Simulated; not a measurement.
VSe: which magnetic state is lowest?

Level of theory: DFT PBE, scalar-relativistic, plane waves, PAW.

```
V Se
1.0
     3.10920    0.00000    0.00000
     0.00000    3.10920    0.00000
     0.00000    0.00000    3.10920
V Se
1 1
Cartesian
  0.0000 0.0000 0.0000
  1.5546 1.5546 1.5546
```

| Quantity | Value |
| --- | --- |
| plane-wave cutoff | 420 eV |
| Γ-centred k-mesh | 14×14×14 |
| occupation rule | Gaussian smearing, 0.1 eV |
| list of starting moments (μB, in atom order) | 3 0 |
| check for lower electronic states after the SCF | off |

All runs keep this geometry, which stands near equilibrium for the lowest state (largest force there 0.000 eV/Å, pressure 0.0 GPa) and needn't be a stable compound; relaxing each order can shift differences of a few meV. A propagation vector, in units of the reciprocal vectors, doubles the cell, which takes an equally dense mesh. The large starts are 4.5 0 μB. The small starts are 0.5 0 μB. Site moments are spin moments in atom-centred spheres that scale with the neighbour distance. The states are those that the runs reached from these starts; a lower one can exist.

**Question.** Starts tried: no spin; ferromagnetic; large parallel starting moments; antiferromagnetic, doubled cell, propagation vector (0, 0, 1/2); antiferromagnetic, doubled cell, propagation vector (0, 1/2, 1/2); antiferromagnetic, doubled cell, propagation vector (1/2, 1/2, 1/2); small parallel starting moments. Which state comes out lowest, and what are the moments?

**Answer.** The lowest state is ferromagnetic, reached from the start “ferromagnetic” and the start “large parallel starting moments” and the start “small parallel starting moments”, with site moments (μB) V +0.99, Se -0.07. The next state lies only 1.67 meV/atom higher, which mesh, smearing and relaxation can turn, so the order isn't settled.

```csv
start,ends,energy above lowest (meV/atom),site moments (μB),gap on mesh (eV),P (GPa)
no spin,non-magnetic,40.7,none over 0.05,metal,-2.2
ferromagnetic,ferromagnetic,0.00,"V +0.99, Se -0.07",metal,0.0
large parallel starting moments,ferromagnetic,0.00,"V +0.99, Se -0.07",metal,0.0
"antiferromagnetic, doubled cell, propagation vector (0, 0, 1/2)",non-magnetic,40.7,none over 0.05,metal,-2.2
"antiferromagnetic, doubled cell, propagation vector (0, 1/2, 1/2)",antiferromagnetic,1.67,"V +1.39, V -1.39",metal,2.3
"antiferromagnetic, doubled cell, propagation vector (1/2, 1/2, 1/2)",antiferromagnetic,40.5,"V +0.22, V -0.22",metal,-2.1
small parallel starting moments,ferromagnetic,0.00,"V +0.99, Se -0.07",metal,0.0
```

Cost: 7 timed runs behind this (PBE single point; inputs of 2 to 4 atoms) took 3.6 to 95 s of wall time each (median 19 s), on 2 threads (processor not recorded). The program was a development build.
